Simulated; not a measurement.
All numbers below come from DFT PBE, scalar-relativistic, plane waves, PAW. All cells share a 420 eV cutoff and Γ-centred k meshes spaced about 0.3 Å⁻¹ or finer (0.25 for metals, 2π included). No spin polarisation in the final relaxations.

All energies are static (0 K, no zero-point motion). All come from trial cells, and lower structures may exist.

Question: Which of these relaxed structures of Sn₂Sb₃Te₂ is the lowest in energy?
A.

Space group R-3m:H (No. 166). a = 4.337 Å, b = 4.337 Å, c = 40.179 Å, α = 90.00°, β = 90.00°, γ = 120.00°
```tsv
atom	site	symmetry	x	y	z
Sn	6c	3m	0.0000	0.0000	0.7116
Sb	3a	-3m	0.0000	0.0000	0.0000
Sb	6c	3m	0.3333	0.6667	0.8136
Te	6c	3m	0.6667	0.3333	0.7558
```

B.

Space group R-3m:H (No. 166). a = 4.404 Å, b = 4.404 Å, c = 38.254 Å, α = 90.00°, β = 90.00°, γ = 120.00°
```json
{"atom": "Sn", "site": "6c", "symmetry": "3m", "x": "0.0000", "y": "0.0000", "z": "0.7129"}
{"atom": "Sb", "site": "6c", "symmetry": "3m", "x": "0.6667", "y": "0.3333", "z": "0.9079"}
{"atom": "Sb", "site": "3a", "symmetry": "-3m", "x": "0.0000", "y": "0.0000", "z": "0.0000"}
{"atom": "Te", "site": "6c", "symmetry": "3m", "x": "0.0000", "y": "0.0000", "z": "0.8596"}
```

C.

Space group R-3m:H (No. 166). a = 4.294 Å, b = 4.294 Å, c = 41.199 Å, α = 90.00°, β = 90.00°, γ = 120.00°
```tsv
atom	site	symmetry	x	y	z
Sn	6c	3m	0.6667	0.3333	0.9083
Sb	3a	-3m	0.0000	0.0000	0.0000
Sb	6c	3m	0.0000	0.0000	0.7106
Te	6c	3m	0.0000	0.0000	0.8670
```

D.

Space group R-3m:H (No. 166). a = 4.389 Å, b = 4.389 Å, c = 39.158 Å, α = 90.00°, β = 90.00°, γ = 120.00°
```json
{"atom": "Sn", "site": "6c", "symmetry": "3m", "x": "0.6667", "y": "0.3333", "z": "0.7666"}
{"atom": "Sb", "site": "3a", "symmetry": "-3m", "x": "0.0000", "y": "0.0000", "z": "0.0000"}
{"atom": "Sb", "site": "6c", "symmetry": "3m", "x": "0.3333", "y": "0.6667", "z": "0.8076"}
{"atom": "Te", "site": "6c", "symmetry": "3m", "x": "0.0000", "y": "0.0000", "z": "0.7138"}
```

Answer: A. It has space group R-3m (No. 166); the next, C, with space group R-3m (No. 166), lies 17 meV/atom higher. Counting Sb or Te atoms around Sn (for each partner element, those within 1.25 times its shortest distance or 1.15 times the sum of covalent radii, where it is the nearest in units of that sum or under 1.3), the lowest and the next both have Sn 6. The lowest holds Sb–Sb nets (shortest 2.96 Å); in the next the shortest Sb–Sb distance is 3.07 Å, near bonding range too.

Weakly bound directions are ill-defined at this level, which has no dispersion term (R-3m at 31.3 Å³/atom), and this can change margins and order among such cells. Spin–orbit coupling, which can matter for Sb and Te, is left out. In R-3m at 31.2 Å³/atom, R-3m at 31.3 Å³/atom, R-3m at 31.1 Å³/atom, R-3m at 30.6 Å³/atom an odd number of electrons in the primitive cell allows no gap without spin; a larger cell or a magnetic state could open one. A magnetic state wasn't ruled out in cells without spin, among them R-3m at 31.2 Å³/atom, R-3m at 31.3 Å³/atom, R-3m at 31.1 Å³/atom, R-3m at 30.6 Å³/atom. Cells relaxed within their symmetry can be saddle points. Some candidate types were left out of the draw beforehand, so a known form may be missing.

Timing: 7 of the runs behind this (PBE cell relaxation; inputs of 7 atoms) took 15 s to 5.5 min of wall time each (median 26 s), on one thread of AMD EPYC 9R45 (Zen 5). Launch command: `dft run input.yaml --threads 1 --pin off --max-ram 2560MiB --backend cpu --events-out ev --progress --plain --runs-dir out`. The hosts were shared, so the times are rough. The program was a development build.
